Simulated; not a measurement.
EuSi₂ in the AlB2-type structure

Computed with an electronic-structure code (plane waves, PAW, 420 eV cutoff): PBEsol, scalar-relativistic, collinear spin, Γ-centred 10×10×8 mesh, 0.05 eV Gaussian smearing. The datasets are the program's generated set soft_2.

Space group P6/mmm (No. 191). a = 4.053 Å, b = 4.053 Å, c = 4.091 Å, α = 90.00°, β = 90.00°, γ = 120.00°
```tsv
atom	site	symmetry	x	y	z
Eu	1a	6/mmm	0.0000	0.0000	0.0000
Si	2d	-6m2	0.3333	0.6667	0.5000
```

The Crystallography Open Database holds a cell of this formula and space group, from which this one stands far in volume, proportions or bonds. The database's entry of this formula in the relaxed cell's space group, P6/mmm, has axes of 4.052 × 4.052 × 4.482 Å and 21.24 Å³/atom (1979), the relaxed one 4.053 × 4.053 × 4.091 Å and 19.40.

Magnetic state: ferromagnetic, site spin moments Eu 6.60 μB.

The cell above was scaled in volume, and shape and atoms were relaxed at each volume within its symmetry. Energies are counted from the cell above.

The cell is relaxed to zero pressure at this level.

```json
{"V (Å³/atom)": "18.62", "ΔE (meV/atom)": "7.3", "P (GPa)": "3.1", "largest moment (μB)": "6.57"}
{"V (Å³/atom)": "19.01", "ΔE (meV/atom)": "1.7", "P (GPa)": "1.5", "largest moment (μB)": "6.58"}
{"V (Å³/atom)": "19.40", "ΔE (meV/atom)": "0.0", "P (GPa)": "0.0", "largest moment (μB)": "6.60"}
{"V (Å³/atom)": "19.79", "ΔE (meV/atom)": "1.7", "P (GPa)": "-1.3", "largest moment (μB)": "6.61"}
{"V (Å³/atom)": "20.18", "ΔE (meV/atom)": "6.5", "P (GPa)": "-2.5", "largest moment (μB)": "6.62"}
```

Task: What do the points give for the equilibrium volume, the bulk modulus and its pressure derivative (third-order Birch–Murnaghan)?

Result: V0 = 19.39 Å³/atom, B0 = 71 GPa, B0′ isn't fixed: the energies give 4.8, and a fit of the pressures differs by over 0.35.

B0·V0 = 70.8 GPa × 19.39 Å³ = 8.57 eV/atom sets the scale: near the minimum ΔE ≈ ½ B0 V0 x², with x = V/V0 − 1, and a pressure of 0.7 GPa squeezes the volume by about 1 %. At the ends of the curve: x = −4.0 % predicts 6.8 meV/atom and the run gives 7.3; x = +4.0 % predicts 7.0 meV/atom and the run gives 6.5. The curve is steeper than the parabola on the compressed side and flatter on the expanded side: the bulk modulus rises with pressure.

Without a U the 4f levels of Eu lie too near the Fermi level, so their share of the states there, and what hangs on it, is overstated. These numbers lack spin–orbit coupling. The run wasn't fully tested for a lower electronic state. Site moments are of spin, integrated over atomic spheres. No antiparallel order was tried. The run is a metal.

Timing: 5 of the runs behind this (inputs of 3 atoms) took 19 to 23 s of wall time each (median 21 s), on 4 threads (processor not recorded). The program was a development build.
